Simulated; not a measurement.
VAs under changes of volume

One of the cells (14.441 Å³/atom); the others are scaled copies at fixed shape and fractional positions:

```xyz
2
Lattice="3.0681 0.0000 0.0000 0.0000 3.0681 0.0000 0.0000 0.0000 3.0681" Properties=species:S:1:pos:R:3 pbc="T T T"
V     0.0000    0.0000    0.0000
As    1.5341    1.5341    1.5341
```

The cell was built by a generator and needn't be a form met in nature.

* Program: an electronic-structure code
* Functional: PBE
* Potentials or basis: built-in PAW
* Cutoff: 420 eV (not typed: the program's choice for these potentials)
* k mesh: 9 × 9 × 9
* Occupations: fermi-dirac, width 0.05 eV
* Spin: collinear spin, ferromagnetic start
* Starting moments: [2.0, 0.0] μB

```tsv
volume (Å³/atom)	energy over the lowest point (meV/atom)	pressure (GPa)
13.574	27.42	10.8
13.863	11.73	6.8
14.152	?	?
14.441	0.00	0.0
14.729	2.64	-2.8
15.018	10.17	-5.4
15.307	22.08	-7.7
```

Question: What does the run at 14.152 Å³/atom give?

Answer: Energy over the lowest point 2.82 meV/atom; pressure 3.2 GPa.

Worked out: A Birch-Murnaghan fit of order 3 (a polynomial in V^(-2/3)) to the other rows has its minimum at 14.44 Å³/atom with B0 = V·E''(V) = 151 GPa and B' = 4.5. It gives 2.82 meV/atom at 14.152 Å³/atom, against the run's 2.82, and -dE/dV = 3.2 GPa, against 3.2.

Energies are extrapolated to zero smearing.

Caveats: the starting moments weren't kept.

Run times: 7 timed runs behind this (PBE single point; inputs of 2 atoms) took 2.6 to 4.4 s of wall time each (median 3.2 s), on one thread of Intel Xeon at 2.3 GHz. Launch command: `dft run input.yaml --threads 1 --pin off --max-ram 3584MiB --backend cpu --events-out ev --progress --plain --runs-dir out`. The hosts were shared, and the program was a development build.
